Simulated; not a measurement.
input.yaml

```yaml
crystal:
  lattice:
    - [14.0, 0.0, 0.0]
    - [0.0, 14.4, 0.0]
    - [0.0, 0.0, 14.8]
  atoms:
    - { symbol: Cr, position: [0.5, 0.5, 0.5], spin: 4.0 }
  symmetry: { detect: false, time_reversal: true }
hamiltonian:
  xc: pbesol
  pseudopotentials:
    kind: paw
    paw:
      Cr: "pseudopotentials/Cr.paw"
basis:
  ecutwfc: 420
  fft_grid_basis: typed
kpoints:
  mp_grid: { grid: [1, 1, 1], shift: [0, 0, 0] }
magnetization:
  spin_polarized: true
scf:
  occupations: { method: fermi_dirac, width: 0.01 }
output:
  write_density: true
  write_potential: true
  elf: true
  volumetric_format: npy
```

Terminal output

```
Warning: the record states the generating functional pbe (its physics header spells it `PBE`), which answers neither for hamiltonian.xc's functional nor for the pbesol family's — results may be inconsistent (PPs are generated against a specific XC)
Engine: dft, aarch64-unknown-linux-gnu
Pseudopotentials: kind: paw
Pseudopotential: Cr, paw, valence charge 14, recommended cutoff 420 eV (normal) 
Functional definition: PBEsol
  exchange = pbesol_x
  correlation = pbesol_c
Crystal: 1 atoms, lattice volume = 2983.680 Å³
Basis set: ecut = 420 eV, 58327 PW (Γ)
Bands: 13, of which v1, the nominal top of the filled ones, is band 7 counted from 1 (6 counted from 0)
Symmetry: 1 space group operations
k-points: 1
Non-local potential: Cr, projectors of the file, l = 0: 3, l = 1: 2, l = 2: 3, l = 3: 1
PAW form: soft (Blöchl's): semilocal exchange-correlation on the pseudo side does not see the compensation charge
PAW frozen core: Cr, regenerated for the run's functional, and the local potential with it (the file was generated under x = pbe(κ = 0.804, μ = 0.2195149727645171), c = pbe(β = 0.06672455060314922))
PAW one-centre angular grid: Cr, 590 points (default); XC on 64 Gauss nodes
Initial density: superposition of atomic densities (neutral atoms: chi_scale 0, normalization atom)
Starting moments: Σ|m| = 4 μB on 1 of 1 site
Initial wavefunctions: pseudopotential atomic-orbital guess
Functional: x = pbesol(κ = 0.804, μ = 0.12345679012345678), c = pbesol(β = 0.046)
iter 1 solved again at ethr=1.25e-3 eV; its pass at ethr=3.10e-3 eV (dr2=1.75e-1 eV) is discarded
SCF iter   1: F=—  HF=-3344.273885 eV  |F-HF|=—  |Δ(HF+E_count)|=         —  Δρ=7.81e-3 (↑7.81e-3 ↓5.77e-3)  dr2=1.89e-1  dr2_m=1.26e0  M=6.000 μB ∫|m|=6.017 μB  β_m=0.30  ethr=1.25e-3  ⟨swp⟩=1.0  Hψ=209  notcnv=0
Mixer restart at iter 1: flushing history
spin=Collinear: Resta preconditioning applied to the charge; magnetization (m = ρ↑ − ρ↓) channel mixes plain (no charge-response kernel on spin).
SCF iter   2: F=—  HF=-3344.314049 eV  |F-HF|=—  |Δ(HF+E_count)|=   4.02e-2  Δρ=4.17e-3 (↑4.14e-3 ↓4.17e-3)  dr2=8.96e-3  dr2_m=4.71e-1  M=6.000 μB ∫|m|=6.017 μB  β_m=0.49  ethr=1.25e-3  ⟨swp⟩=3.5  Hψ=59  notcnv=0
SCF iter   3: F=—  HF=-3344.458680 eV  |F-HF|=—  |Δ(HF+E_count)|=   1.45e-1  Δρ=2.45e-3 (↑2.45e-3 ↓9.24e-4)  dr2=7.50e-2  dr2_m=7.57e-2  M=6.000 μB ∫|m|=6.017 μB  β_m=0.45  ethr=6.40e-5  ⟨swp⟩=5.0  Hψ=92  notcnv=0
SCF iter   4: F=—  HF=-3344.447882 eV  |F-HF|=—  |Δ(HF+E_count)|=   1.08e-2  Δρ=6.43e-5 (↑6.43e-5 ↓2.72e-5)  dr2=1.36e-4  dr2_m=3.02e-5  M=6.000 μB ∫|m|=6.017 μB  β_m=0.72  ethr=6.40e-5  ⟨swp⟩=6.0  Hψ=91  notcnv=0
SCF iter   5: F=—  HF=-3344.448260 eV  |F-HF|=—  |Δ(HF+E_count)|=   3.78e-4  Δρ=3.67e-5 (↑3.67e-5 ↓5.27e-6)  dr2=3.72e-5  dr2_m=9.73e-6  M=6.000 μB ∫|m|=6.017 μB  β_m=0.86  ethr=9.74e-7  ⟨swp⟩=5.0  Hψ=80  notcnv=0  defer=2
SCF iter   6: F=—  HF=-3344.448372 eV  |F-HF|=—  |Δ(HF+E_count)|=   1.12e-4  Δρ=7.26e-6 (↑7.26e-6 ↓1.80e-6)  dr2=1.42e-6  dr2_m=4.07e-7  M=6.000 μB ∫|m|=6.017 μB  β_m=0.81  ethr=2.66e-7  ⟨swp⟩=3.5  Hψ=59  notcnv=0  defer=2
...
SCF iter  11: F=-3344.448398 eV  HF=-3344.448398 eV  |F-HF|=1.76e-10  |Δ(HF+E_count)|=  1.15e-10  Δρ=1.45e-8 (↑1.45e-8 ↓2.74e-9)  dr2=7.45e-12  dr2_m=1.14e-12  M=6.000 μB ∫|m|=6.017 μB  ethr=1.00e-12  ⟨swp⟩=2.5  Hψ=92  notcnv=0
SCF 1 converged in 11 iterations: F = -3344.448398 eV  dr2 = 7.45e-12
iteration 11: the least curvature of the free energy that was read at this close is 0.780 (0.914 in the run's own bands): not negative
WARN: The output density's exchange-correlation potential varies sharply where the density is thin. Do not read a vacuum level from v_tot or v_xc, or from such a field of the output density. On a cell that repeats whose density bears no net charge and no dipole along the vacuum's axis use v_es (v_loc + v_h of the components); under efield.dipole_correction with no amplitude use v_es + v_field, which holds any external_charges[].barrier, or the levels of the report's work_function block, which leave it out; under a non-zero efield.amplitude the vacuum is tilted and has no level; on a cell that repeats and bears such a dipole with no correction it is tilted too, and efield.dipole_correction with no amplitude gives each side of its ramp a level where efield: is served; in a cell that repeats whose density bears a net charge (total_charge, or a fill off its count) it is curved and has none; of a slab under crystal.periodic whose density bears no net charge use v_es, which has a level on each side, short of where the two are joined; of another it falls or rises all the way out and has none; of a slab beside external_charges read slab_vacuum_level instead, which it has where they leave it neutral. The grid or the basis barely resolves most such structure, and the values can differ between equally converged runs; as a rule a tighter scf.convergence.dr2_threshold does not remove it. Where the density itself ripples (under the LDA too) a higher basis.ecutwfc lessens it. The files hold the spikes' plane waves up to the density's cutoff. Files: v_tot_of_output_density and the like, and their columns of v_z.tsv (output.write_potential); v_xc_of_output_density and the like, and their columns of v_comp_z.tsv (output.write_potential_components). Measured: with its Gaussian average of σ = 0.25 Å subtracted twice, the exchange-correlation potential is over 0.1 eV at 8422 of the grid points where the equally averaged density (valence and model cores) is under 1e-3 e/Å³, and 3.03 eV at the most among them, at an averaged density of 2.0e-4 e/Å³. The input density's (outcome.potential() and, of a run that writes arrays, v_tot and v_xc) is over 0.1 eV, so measured, at 8640 points of its own thin density, 3.03 eV at the most. See output.write_potential in the manual, Limitations
SCF converged after 11 iterations
an eigenvalue changed by more than its tolerance at an iteration that met the thresholds in force, so the SCF went on 3 times, its first undamped step at iteration 9: the last check found none over its tolerance
Magnetization: 6.0000 μB (10.0000 up, 4.0000 down)
Absolute magnetization: 6.0165 μB (∫|ρ↑−ρ↓|, with the PAW one-centre terms)
Spin contamination: 0.0000 ħ² per cell (⟨S²⟩ above its minimum at these occupations)
Per-site moments (μB) at R_I (Å): [(5.999898650292221, 5.775)]
Free energy (F): -3344.448398 eV
Harris-Foulkes:  -3344.448398 eV  (|F-HF|=1.76e-10)
Internal energy: -3344.448398 eV  (E = F + TS)
E sigma→0 (E₀):  -3344.448398 eV
Fermi energy:    -2.435359 eV
--- Per-component energies (eV) ---
  E_band       = -430.221595
  E_kinetic    = 344.516915
  E_local      = -3945.065365  (includes V_loc(G=0)·N_el)
  E_nonlocal   = 93.770630
  E_hartree    = 1751.445361
  E_xc         = -133.021584
  E_vxc        = -170.098600  (∫ρ·V_xc dr)
  E_paw        = -1178.353028  (= ΣΔE_a)
  E_vpaw       = -256.236449  (= ΣTr[D̂ρ^β])
  E_aug_tail   = 0.000369  (compensation charges beyond the density's cutoff)
  E_ewald      = -277.901696
  E_core_change = 0.160000  (= ΣΔE_core)
  E_smearing   = -0.000000  (= −TS)
  E_closure    = -0.000000  (closes the sum)
  Σ components = -3344.448398   (vs F -3344.448398, Δ=0.00e0)
--- Band table (eV) ---
  k-point 0 ↑: bands = ["-74.4325", "-46.0112", "-46.0112", "-46.0112", "-4.3897", "-3.6343", "-3.6343", "-3.6343", "-3.6343", "-3.6343", "-1.0716", "-1.0704", "-1.0688"]
  k-point 0 ↓: bands = ["-70.0998", "-41.6981", "-41.6981", "-41.6981", "-1.2525", "0.1786", "0.4352", "0.4356", "0.4418", "0.4418", "0.4420", "0.7362", "0.7727"]
```

Command:

```sh
dft run input.yaml --threads 4 --pin off --max-ram 8192MiB --backend cpu --events-out ev --progress --plain --runs-dir out
```

On 4 threads of Arm Neoverse V2 (shared host) this took about 26 s of wall time and 97 s of CPU time, with 1.6 GiB at the peak.
